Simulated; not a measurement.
**LaSb (rocksalt): equation of state**

One table from this session's results is given with a row withheld; the runs are named, their logs left out.

Program: an electronic-structure code. Level of theory: DFT r²SCAN, scalar-relativistic, plane waves, PAW. These are calculated values, not measurements.

4 further runs of the same task are left out: 1 that didn't finish, 3 set aside as unsound or not needed.

### The starting structure

It takes space group Fm-3m (No. 225, cubic). The conventional cell has a = 6.561 Å, b = 6.561 Å, c = 6.561 Å, α = 90.00°, β = 90.00°, γ = 90.00°. Around La (site symmetry m-3m) lie 6 Sb at 3.28 Å. Sb (site symmetry m-3m) is surrounded by 6 La at 3.28 Å.

Structure file:

```
La Sb
1.0
     0.00000    3.28044    3.28044
     3.28044    0.00000    3.28044
     3.28044    3.28044    0.00000
La Sb
1 1
Direct
  0.50000 0.50000 0.50000
  0.00000 0.00000 0.00000
```

This cell comes from an earlier session at r²SCAN: 35.302 Å³/atom at 0.07 GPa, on a 10×10×10 mesh.

Volume factors to run: 0.980, 1.020, 0.960, 1.040, 1.070.

Set-up of the first run:

Input file input.yaml:

```yaml
crystal:
  lattice:
    - [0.0, 3.2584209395, 3.2584209395]
    - [3.2584209395, 0.0, 3.2584209395]
    - [3.2584209395, 3.2584209395, 0.0]
  atoms:
    - { symbol: La, position: [0.5, 0.5, 0.5] }
    - { symbol: Sb, position: [0.0, 0.0, 0.0] }
basis:
  ecutwfc: 500
  ecutrho_ratio: 4
kpoints:
  mp_grid: { grid: [10, 10, 10] }
hamiltonian:
  xc: r2scan
scf:
  occupations: { method: gaussian, width: 0.05 }
output:
  forces: true
  stress: true
  eigenvalues: true
```

The run is started by

```console
dft run input.yaml --threads 2 --pin off --max-ram 3072MiB --backend cpu --events-out ev --progress --plain --runs-dir out
```

Steps of the session up to this table: At 0.980 of the relaxed volume; At 1.020 of the relaxed volume; Scaling the volume by 0.960; Volume × 1.040; Scaling the volume by 1.070.

One of the session's tables, all rows but one given; the rest of the session is left out.

It belongs to the step «The fit». 

| volume (Å³/atom) | energy (meV/atom) | pressure (GPa) |
| --- | --- | --- |
| 33.890 | 11.12 | 2.52 |
| 34.596 | 2.85 | 1.24 |
| 35.302 | 0.00 | 0.07 |
| 36.008 | 2.07 | -0.99 |
| 36.714 | ? | ? |
| 37.773 | 25.69 | -3.20 |

Estimate the missing values for volume (Å³/atom) = 36.714.

Worked estimate for «energy (meV/atom)». A straight line through the neighbours (36.008, 2.07) and (37.773, 25.69) gives 2.07 + (25.69 − 2.07) × (36.714 − 36.008) / (37.773 − 36.008) = 11.52; a parabola fitted to 3 rows on both sides gives 8.36.

The run gave: energy (meV/atom): 8.59; pressure (GPa): -1.94. In «energy (meV/atom)» the line misses by +2.93 and the parabola by -0.23.

Timing: 6 of the runs behind this (r2SCAN single point; inputs of 2 atoms) took 2.9 to 15 s of wall time each (median 4 s), on 2 threads of Intel Xeon Platinum 8488C (Sapphire Rapids). The hosts were shared, so the times are rough. The program was a development build.
